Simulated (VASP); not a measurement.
# MoTe₂: refit of a machine-learned force field

MoTe₂, P6_3/mmc (no. 194), 72 atoms in the cell. PBE with D3(BJ), machine-learned force field (refit); PAW potentials Te, Mo (PBE set).

Atoms in the training cell: 72; Temperature the field is meant for (K): 700.

## Input

INCAR.step1:
```
ML_LMLFF = T
ML_MODE = refit
LWAVE = F
LCHARG = F
ML_RCUT2 = 6.0
ML_WTOTEN = 0.1
ML_SIGW0 = 1E-7
ML_EPS_LOW = 1E-13
ML_MRB2 = 12
ML_DESC_TYPE = 0
```

INCAR.step2:
```
ML_LMLFF = T
ML_MODE = run
LWAVE = F
LCHARG = F
IBRION = 11
ISIF = 2
NSW = 14
ISYM = 0
ML_IERR = 1
ML_OUTPUT_MODE = 1
```

INCAR.step3:
```
ML_LMLFF = T
ML_MODE = run
LWAVE = F
LCHARG = F
IBRION = 0
NSW = 300
POTIM = 3
TEBEG = 700
TEEND = 700
ISYM = 0
MDALGO = 3
LANGEVIN_GAMMA = 10 10
ISIF = 2
RANDOM_SEED = 987170 0 0
ML_OUTBLOCK = 10
NBLOCK = 300
ML_IERR = 50
```

KPOINTS:
```
k-points
0
Gamma
  1 1 1
```

POSCAR.step1:
```
Te2Mo
1.0
   10.5546000000      0.0000000000      0.0000000000
    0.0000000000     12.1874023024      0.0000000000
    0.0000000000      0.0000000000     13.9736000000
Te Mo
48 24
Direct
    0.1666666667      0.0833333333      0.3790000000
    0.5000000000      0.0833333333      0.3790000000
    0.3333333334      0.3333333333      0.3790000000
    0.1666666667      0.5833333333      0.3790000000
    0.8333333333      0.0833333333      0.3790000000
    0.6666666667      0.3333333333      0.3790000000
    0.5000000000      0.5833333333      0.3790000000
    0.3333333334      0.8333333333      0.3790000000
    0.0000000000      0.3333333333      0.3790000000
    0.8333333334      0.5833333333      0.3790000000
    0.6666666667      0.8333333333      0.3790000000
    0.0000000000      0.8333333333      0.3790000000
    0.0000000000      0.1666666667      0.8790000000
    0.3333333333      0.1666666667      0.8790000000
    0.1666666667      0.4166666667      0.8790000000
    0.0000000000      0.6666666667      0.8790000000
    0.6666666666      0.1666666667      0.8790000000
    0.5000000000      0.4166666667      0.8790000000
    0.3333333333      0.6666666667      0.8790000000
    0.1666666667      0.9166666667      0.8790000000
    0.8333333333      0.4166666667      0.8790000000
    0.6666666667      0.6666666667      0.8790000000
    0.5000000000      0.9166666667      0.8790000000
    0.8333333333      0.9166666667      0.8790000000
    0.1666666667      0.0833333333      0.1210000000
    0.5000000000      0.0833333333      0.1210000000
    0.3333333334      0.3333333333      0.1210000000
    0.1666666667      0.5833333333      0.1210000000
    0.8333333333      0.0833333333      0.1210000000
    0.6666666667      0.3333333333      0.1210000000
    0.5000000000      0.5833333333      0.1210000000
    0.3333333334      0.8333333333      0.1210000000
    0.0000000000      0.3333333333      0.1210000000
    0.8333333334      0.5833333333      0.1210000000
    0.6666666667      0.8333333333      0.1210000000
    0.0000000000      0.8333333333      0.1210000000
    0.0000000000      0.1666666667      0.6210000000
    0.3333333333      0.1666666667      0.6210000000
    0.1666666667      0.4166666667      0.6210000000
    0.0000000000      0.6666666667      0.6210000000
    0.6666666666      0.1666666667      0.6210000000
    0.5000000000      0.4166666667      0.6210000000
    0.3333333333      0.6666666667      0.6210000000
    0.1666666667      0.9166666667      0.6210000000
    0.8333333333      0.4166666667      0.6210000000
    0.6666666667      0.6666666667      0.6210000000
    0.5000000000      0.9166666667      0.6210000000
    0.8333333333      0.9166666667      0.6210000000
    0.1666666667      0.0833333333      0.7500000000
    0.5000000000      0.0833333333      0.7500000000
    0.3333333334      0.3333333333      0.7500000000
    0.1666666667      0.5833333333      0.7500000000
    0.8333333333      0.0833333333      0.7500000000
    0.6666666667      0.3333333333      0.7500000000
    0.5000000000      0.5833333333      0.7500000000
    0.3333333334      0.8333333333      0.7500000000
    0.0000000000      0.3333333333      0.7500000000
    0.8333333334      0.5833333333      0.7500000000
    0.6666666667      0.8333333333      0.7500000000
    0.0000000000      0.8333333333      0.7500000000
    0.0000000000      0.1666666667      0.2500000000
    0.3333333333      0.1666666667      0.2500000000
    0.1666666667      0.4166666667      0.2500000000
    0.0000000000      0.6666666667      0.2500000000
    0.6666666666      0.1666666667      0.2500000000
    0.5000000000      0.4166666667      0.2500000000
    0.3333333333      0.6666666667      0.2500000000
    0.1666666667      0.9166666667      0.2500000000
    0.8333333333      0.4166666667      0.2500000000
    0.6666666667      0.6666666667      0.2500000000
    0.5000000000      0.9166666667      0.2500000000
    0.8333333333      0.9166666667      0.2500000000
```

POSCAR.step2:
```
Te2Mo
1.0
   10.538830000000      0.000000000000      0.000000000000
    0.000000000000     12.169192000000      0.000000000000
    0.000000000000      0.000000000000     13.952721000000
Te Mo
48 24
Direct
    0.157841390000      0.076096850000      0.371614240000
    0.518973570000      0.071536830000      0.371856900000
    0.342854840000      0.338959380000      0.364966550000
    0.177208590000      0.579841980000      0.367910180000
    0.840322630000      0.067846880000      0.373351630000
    0.681330690000      0.327559960000      0.368257260000
    0.508788000000      0.583670290000      0.363506810000
    0.333913390000      0.815089170000      0.370002400000
   -0.002324450000      0.319836690000      0.357015760000
    0.845094370000      0.568057340000      0.361336730000
    0.686460780000      0.821719220000      0.357551110000
   -0.003445250000      0.824302140000      0.360480880000
    0.007540260000      0.142260630000      0.859494000000
    0.348934850000      0.156748670000      0.861464750000
    0.188272930000      0.397258060000      0.883816960000
    0.023239310000      0.636893780000      0.878991040000
    0.686384220000      0.166756940000      0.860549620000
    0.533397380000      0.405498150000      0.863501560000
    0.360129900000      0.651591190000      0.864402970000
    0.188136200000      0.906091710000      0.879198170000
    0.855950900000      0.418283170000      0.860505750000
    0.710066410000      0.651701250000      0.863093890000
    0.535642850000      0.913476020000      0.865848610000
    0.867989950000      0.919186400000      0.862247970000
    0.177254310000      0.077406770000      0.112700030000
    0.487498080000      0.075237280000      0.121909200000
    0.347929160000      0.329445740000      0.106203290000
    0.181551740000      0.579157130000      0.104539880000
    0.841834250000      0.079308920000      0.106680740000
    0.663392620000      0.329836890000      0.107676510000
    0.518257530000      0.589556190000      0.099703170000
    0.342085410000      0.829533560000      0.105644360000
   -0.000044430000      0.305546410000      0.095616130000
    0.853630530000      0.572501520000      0.104807300000
    0.669727940000      0.824056640000      0.106626510000
    0.003545180000      0.829563480000      0.108231120000
    0.013952910000      0.166772260000      0.598973920000
    0.340155160000      0.157134830000      0.596884650000
    0.175950110000      0.410382660000      0.609853220000
    0.035500600000      0.663353400000      0.606991420000
    0.682708910000      0.158396540000      0.606556830000
    0.518566070000      0.400752930000      0.612220940000
    0.357658690000      0.647773720000      0.617100580000
    0.173244580000      0.903470680000      0.587910940000
    0.849737400000      0.397039010000      0.609945240000
    0.688895810000      0.671226300000      0.603709910000
    0.508553780000      0.916012010000      0.604255020000
    0.861427750000      0.906275100000      0.601978140000
    0.169874390000      0.063516140000      0.734470390000
    0.516879510000      0.074418860000      0.734128080000
    0.362014780000      0.334964280000      0.741361060000
    0.175416200000      0.567738600000      0.741985530000
    0.851571600000      0.085273760000      0.731530790000
    0.686059640000      0.330489880000      0.728252510000
    0.536804260000      0.566974340000      0.739898480000
    0.349991650000      0.842252430000      0.732234280000
    0.038105490000      0.316892620000      0.743095920000
    0.864926090000      0.591834250000      0.732367920000
    0.691380620000      0.825559710000      0.734996780000
    0.028436530000      0.814505970000      0.745469480000
    0.006922280000      0.153868960000      0.236014110000
    0.332515990000      0.162193430000      0.246788250000
    0.169306040000      0.416349550000      0.235296530000
    0.017039280000      0.658420530000      0.233996730000
    0.682316920000      0.157520860000      0.238382250000
    0.524870210000      0.419964070000      0.246902770000
    0.343481740000      0.653543310000      0.238708090000
    0.168383980000      0.909751870000      0.244770720000
    0.849834390000      0.402727730000      0.229721310000
    0.690811530000      0.648812340000      0.238418000000
    0.491896280000      0.900002750000      0.239757680000
    0.843059870000      0.915627890000      0.232804370000
```

POSCAR.step3:
```
Te2Mo
1.0
   21.077659094688      0.000000000000      0.000000000000
    0.000000000000     24.338384304455      0.000000000000
    0.000000000000      0.000000000000     13.952720952264
Te Mo
192 96
Direct
    0.083333333400      0.041666666700      0.379000000000
    0.083333333400      0.541666666700      0.379000000000
    0.583333333400      0.041666666700      0.379000000000
    0.583333333400      0.541666666700      0.379000000000
    0.250000000000      0.041666666700      0.379000000000
    0.250000000000      0.541666666700      0.379000000000
    0.750000000000      0.041666666700      0.379000000000
    0.750000000000      0.541666666700      0.379000000000
    0.166666666700      0.166666666700      0.379000000000
    0.166666666700      0.666666666700      0.379000000000
    0.666666666700      0.166666666700      0.379000000000
    0.666666666700      0.666666666700      0.379000000000
    0.083333333400      0.291666666600      0.379000000000
    0.083333333400      0.791666666700      0.379000000000
    0.583333333400      0.291666666600      0.379000000000
    0.583333333400      0.791666666700      0.379000000000
    0.416666666600      0.041666666700      0.379000000000
    0.416666666600      0.541666666700      0.379000000000
    0.916666666600      0.041666666700      0.379000000000
    0.916666666600      0.541666666700      0.379000000000
    0.333333333400      0.166666666700      0.379000000000
    0.333333333400      0.666666666700      0.379000000000
    0.833333333300      0.166666666700      0.379000000000
    0.833333333300      0.666666666700      0.379000000000
    0.250000000000      0.291666666600      0.379000000000
    0.250000000000      0.791666666700      0.379000000000
    0.750000000000      0.291666666600      0.379000000000
    0.750000000000      0.791666666700      0.379000000000
    0.166666666700      0.416666666600      0.379000000000
    0.166666666700      0.916666666600      0.379000000000
    0.666666666700      0.416666666600      0.379000000000
    0.666666666700      0.916666666600      0.379000000000
    0.000000000000      0.166666666700      0.379000000000
    0.000000000000      0.666666666700      0.379000000000
    0.500000000000      0.166666666700      0.379000000000
    0.500000000000      0.666666666700      0.379000000000
    0.416666666700      0.291666666600      0.379000000000
    0.416666666700      0.791666666700      0.379000000000
    0.916666666700      0.291666666600      0.379000000000
    0.916666666700      0.791666666700      0.379000000000
    0.333333333400      0.416666666600      0.379000000000
    0.333333333400      0.916666666600      0.379000000000
    0.833333333300      0.416666666600      0.379000000000
    0.833333333300      0.916666666600      0.379000000000
    0.000000000000      0.416666666600      0.379000000000
    0.000000000000      0.916666666600      0.379000000000
    0.500000000000      0.416666666600      0.379000000000
    0.500000000000      0.916666666600      0.379000000000
    0.000000000000      0.083333333400      0.879000000000
    0.000000000000      0.583333333400      0.879000000000
    0.500000000000      0.083333333400      0.879000000000
    0.500000000000      0.583333333400      0.879000000000
    0.166666666600      0.083333333400      0.879000000000
    0.166666666600      0.583333333400      0.879000000000
    0.666666666600      0.083333333400      0.879000000000
    0.666666666600      0.583333333400      0.879000000000
    0.083333333400      0.208333333400      0.879000000000
    0.083333333400      0.708333333400      0.879000000000
    0.583333333400      0.208333333400      0.879000000000
    0.583333333400      0.708333333400      0.879000000000
    0.000000000000      0.333333333400      0.879000000000
[... 180 lines left out ...]
    0.000000000000      0.583333333400      0.250000000000
    0.500000000000      0.083333333400      0.250000000000
    0.500000000000      0.583333333400      0.250000000000
    0.166666666600      0.083333333400      0.250000000000
    0.166666666600      0.583333333400      0.250000000000
    0.666666666600      0.083333333400      0.250000000000
    0.666666666600      0.583333333400      0.250000000000
    0.083333333400      0.208333333400      0.250000000000
    0.083333333400      0.708333333400      0.250000000000
    0.583333333400      0.208333333400      0.250000000000
    0.583333333400      0.708333333400      0.250000000000
    0.000000000000      0.333333333400      0.250000000000
    0.000000000000      0.833333333300      0.250000000000
    0.500000000000      0.333333333400      0.250000000000
    0.500000000000      0.833333333300      0.250000000000
    0.333333333300      0.083333333400      0.250000000000
    0.333333333300      0.583333333400      0.250000000000
    0.833333333300      0.083333333400      0.250000000000
    0.833333333300      0.583333333400      0.250000000000
    0.250000000000      0.208333333400      0.250000000000
    0.250000000000      0.708333333400      0.250000000000
    0.750000000000      0.208333333400      0.250000000000
    0.750000000000      0.708333333400      0.250000000000
    0.166666666600      0.333333333400      0.250000000000
    0.166666666600      0.833333333300      0.250000000000
    0.666666666600      0.333333333400      0.250000000000
    0.666666666600      0.833333333300      0.250000000000
    0.083333333400      0.458333333400      0.250000000000
    0.083333333400      0.958333333400      0.250000000000
    0.583333333400      0.458333333400      0.250000000000
    0.583333333400      0.958333333400      0.250000000000
    0.416666666600      0.208333333400      0.250000000000
    0.416666666600      0.708333333400      0.250000000000
    0.916666666600      0.208333333400      0.250000000000
    0.916666666600      0.708333333400      0.250000000000
    0.333333333400      0.333333333400      0.250000000000
    0.333333333400      0.833333333300      0.250000000000
    0.833333333300      0.333333333400      0.250000000000
    0.833333333300      0.833333333300      0.250000000000
    0.250000000000      0.458333333400      0.250000000000
    0.250000000000      0.958333333400      0.250000000000
    0.750000000000      0.458333333400      0.250000000000
    0.750000000000      0.958333333400      0.250000000000
    0.416666666600      0.458333333400      0.250000000000
    0.416666666600      0.958333333400      0.250000000000
    0.916666666600      0.458333333400      0.250000000000
    0.916666666600      0.958333333400      0.250000000000
```

1 further input file isn't shown.

Commands (each step's output is kept before the next begins):
```
cat potpaw_PBE.64/Te/POTCAR potpaw_PBE.64/Mo/POTCAR > POTCAR
cp ../ML_AB.train ML_AB
cp INCAR.step1 INCAR
cp POSCAR.step1 POSCAR
mpirun -np 8 vasp_gam > vasp.out
cp ML_FFN ML_FF
# POSCAR.test: 13 further structures after the one in POSCAR, taken evenly from XDATCAR of a force-field run
cp INCAR.step2 INCAR
cp POSCAR.step2 POSCAR
mpirun -np 8 vasp_gam < POSCAR.test > vasp.out
cp INCAR.step3 INCAR
cp POSCAR.step3 POSCAR
mpirun -np 8 vasp_gam > vasp.out
```

## Result

- Force error on fresh DFT frames (meV/Å): 61.1
- Energy error on fresh frames (meV/atom): 0.76
- Stress error on fresh frames (kbar): 1.93
- Force error on the frames not used to choose settings (meV/Å): 62.1
- Force error on the training data (meV/Å): 53.8
- Energy error on the training data (meV/atom): 0.623
- Training structures: 179
- Local reference configurations: 888
- Time for an MD step (ms): 19.1
- Atoms in that MD run: 288
- Largest spilling factor: 0.0002

The last step only times the field: an MD step of 288 atoms takes 19.1 ms.

No INCAR names the functional, since the energies and forces come from ML_AB, computed with PBE.

The forces of the test frames spread by 840 meV/Å, so the field's error is 7.3 % of them.

ML_LOGFILE:
```
ML_LOGFILE 0.2.5

* MEMORY INFORMATION ********************

Estimated memory consumption for ML force field generation (MB):

Persistent allocations for force field  :     55.9
|
|-- CMAT for basis  :      1.2
|-- SINV for basis  :      1.2
|-- FMAT for basis  :      0.0
|-- DESC for basis  :      2.7
|-- DESC product matrix  :      0.6

Persistent allocations for ab initio data     :      1.4
|
|-- Ab initio data  :      0.0
|-- Ab initio data (new)  :      1.4

Temporary allocations for sparsification  :      0.0
|
|-- SVD matrices  :      0.0

Other temporary allocations  :     22.9
|
|-- Descriptors  :      0.0
|-- Regression  :      0.0
|-- Prediction  :     22.9

Total memory consumption  :     80.2

********************

* MACHINE LEARNING SETTINGS ********************

General settings
------------------------------------------------------------
Machine learning operation mode in strings (supertag)  :           run (I) ML_MODE
Machine learning operation mode  :             2     ML_ISTART
Machine learning force field type  :        kernel     ML_TYPE
Controls the verbosity of the output at each MD step when machine learning is used  :             0     ML_OUTPUT_MODE
[... 203 lines left out ...]

Program part                                         system clock (sec)       cpu time (sec)
---------------------------------------------------|--------------------|-------------------
Setup (file I/O, parameters,...)                   |              0.542 |              0.489
Descriptor and design matrix                       |              0.000 |              0.000
Sparsification of configurations                   |              0.018 |              0.018
Regression                                         |              0.000 |              0.000
Prediction                                         |              5.715 |              5.103
---------------------------------------------------|--------------------|-------------------
TOTAL                                              |              6.275 |              5.610

********************
```

ML_LOGFILE.step1:
```
ML_LOGFILE 0.2.5

* MEMORY INFORMATION ********************

Estimated memory consumption for ML force field generation (MB):

Persistent allocations for force field  :    166.3
|
|-- CMAT for basis  :      4.9
|-- SINV for basis  :      1.6
|-- FMAT for basis  :    102.8
|-- DESC for basis  :      3.2
|-- DESC product matrix  :      0.8

Persistent allocations for ab initio data     :      1.1
|
|-- Ab initio data  :      1.0
|-- Ab initio data (new)  :      0.1

Temporary allocations for sparsification  :     26.1
|
|-- SVD matrices  :     26.1

Other temporary allocations  :     12.9
|
|-- Descriptors  :      4.8
|-- Regression  :      2.9
|-- Prediction  :      5.2

Total memory consumption  :    206.5

********************

* MACHINE LEARNING SETTINGS ********************

General settings
------------------------------------------------------------
Machine learning operation mode in strings (supertag)  :         refit (I) ML_MODE
Machine learning operation mode  :             4     ML_ISTART
Machine learning force field type  :        kernel     ML_TYPE
Controls the verbosity of the output at each MD step when machine learning is used  :             1     ML_OUTPUT_MODE
[... 186 lines left out ...]

Program part                                         system clock (sec)       cpu time (sec)
---------------------------------------------------|--------------------|-------------------
Setup (file I/O, parameters,...)                   |              0.324 |              0.282
Descriptor and design matrix                       |              0.039 |              0.039
Sparsification of configurations                   |              0.313 |              0.270
Regression                                         |             10.235 |              9.045
Prediction                                         |             20.635 |             18.246
---------------------------------------------------|--------------------|-------------------
TOTAL                                              |             31.545 |             27.882

********************
```

ML_LOGFILE.step2:
```
ML_LOGFILE 0.2.5

* MEMORY INFORMATION ********************

Estimated memory consumption for ML force field generation (MB):

Persistent allocations for force field  :     55.8
|
|-- CMAT for basis  :      1.2
|-- SINV for basis  :      1.2
|-- FMAT for basis  :      0.0
|-- DESC for basis  :      2.7
|-- DESC product matrix  :      0.6

Persistent allocations for ab initio data     :      0.4
|
|-- Ab initio data  :      0.0
|-- Ab initio data (new)  :      0.4

Temporary allocations for sparsification  :      0.0
|
|-- SVD matrices  :      0.0

Other temporary allocations  :      8.5
|
|-- Descriptors  :      0.0
|-- Regression  :      0.0
|-- Prediction  :      8.5

Total memory consumption  :     64.7

********************

* MACHINE LEARNING SETTINGS ********************

General settings
------------------------------------------------------------
Machine learning operation mode in strings (supertag)  :           run (I) ML_MODE
Machine learning operation mode  :             2     ML_ISTART
Machine learning force field type  :        kernel     ML_TYPE
Controls the verbosity of the output at each MD step when machine learning is used  :             1 (I) ML_OUTPUT_MODE
[... 203 lines left out ...]

Program part                                         system clock (sec)       cpu time (sec)
---------------------------------------------------|--------------------|-------------------
Setup (file I/O, parameters,...)                   |              0.463 |              0.405
Descriptor and design matrix                       |              0.000 |              0.000
Sparsification of configurations                   |              0.015 |              0.015
Regression                                         |              0.000 |              0.000
Prediction                                         |              0.104 |              0.104
---------------------------------------------------|--------------------|-------------------
TOTAL                                              |              0.582 |              0.524

********************
```

Limits: The settings are judged on half of the 14 test frames, all at one temperature; the other half is kept to check the outcome.

VASP 6.6.1 took 54 s on 8 cores (AMD EPYC 7R13 (Zen 3)), a shared host.
